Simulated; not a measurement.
A free-standing Janus 2H monolayer of BiTeBr, relaxed with r2SCAN. In-plane lattice: a = 4.201 Å, b = 4.201 Å, γ = 120.0°; thickness between the outer nuclei 3.84 Å. Bi is surrounded by 3 Te at 3.04 Å and 3 Br at 3.14 Å; Te is surrounded by 3 Bi at 3.04 Å; Br is surrounded by 3 Bi at 3.14 Å.

```cif
data_structure
_symmetry_space_group_name_H-M 'P 1'
_symmetry_Int_Tables_number 1
_cell_length_a 4.2005
_cell_length_b 4.2005
_cell_length_c 31.0287
_cell_angle_alpha 90.000
_cell_angle_beta 90.000
_cell_angle_gamma 120.000
_cell_volume 474.14
loop_
_atom_site_label
_atom_site_type_symbol
_atom_site_fract_x
_atom_site_fract_y
_atom_site_fract_z
_atom_site_occupancy
Bi1 Bi 0.33333 0.66667 0.29179 1
Te1 Te 0.66667 0.33333 0.35102 1
Br1 Br 0.66667 0.33333 0.22735 1
```
Periodic in the plane only; c spans the vacuum.

3 runs of the program on this cell differ in the functional (and in the settings that go with it). Levels are in eV from each run's valence top; v1 is the last filled band, c1 the first empty one.

Run A, mean stress +0.5 N/m (compression positive):
```tsv
point	v2	v1	c1	c2
Γ	0.00	0.00	2.29	2.52
M	-0.73	-0.55	2.04	2.84
K	-0.64	-0.49	1.85	3.83
```

Run B, mean stress 0.0 N/m (compression positive):
```tsv
point	v2	v1	c1	c2
Γ	0.00	0.00	2.72	2.74
M	-0.75	-0.55	2.33	3.17
K	-0.60	-0.50	2.09	4.17
```

Run C, mean stress -0.2 N/m (compression positive):
```tsv
point	v2	v1	c1	c2
Γ	0.00	0.00	3.18	3.21
M	-0.81	-0.60	2.78	3.65
K	-0.63	-0.56	2.54	4.69
```

**Question.** Match the runs to PBE, r2SCAN, r2SCANh.

**Answer.** A is PBE, B is r2SCAN, C is r2SCANh. In order of the gap: PBE 1.85, r2SCAN 2.09, r2SCANh 2.54 eV.

Simulation only: spin-unpolarised, and no claim that this is the phase found in nature.

Spin-orbit coupling is left out; in compounds of Pb, Bi, Tl or Hg it can lower a gap by up to about 1 eV, split its edges or invert the bands.

The stress of a hybrid is loosely converged in these runs.

The meshes of the hybrids are coarse, so their gaps aren't converged to the digits shown.

For some runs the program warns that the potential is rough where the density is thin, which bears on empty states near the vacuum.

Wall-clock times with 3 atoms in the input: PBE band structure, 13 s; r2SCAN single point, 20 s; r2SCAN relaxation, 31 s; PBE relaxation, 51 s; r2SCANh single point, 6.2 min. They ran on 4 threads of Arm Neoverse V2. Launch command: `dft run input.yaml --threads 4 --pin off --max-ram 5529MiB --backend cpu --events-out ev --progress --plain --runs-dir out`. Each time covers all that its run computed. The hosts were shared with other jobs. The program was a development build.
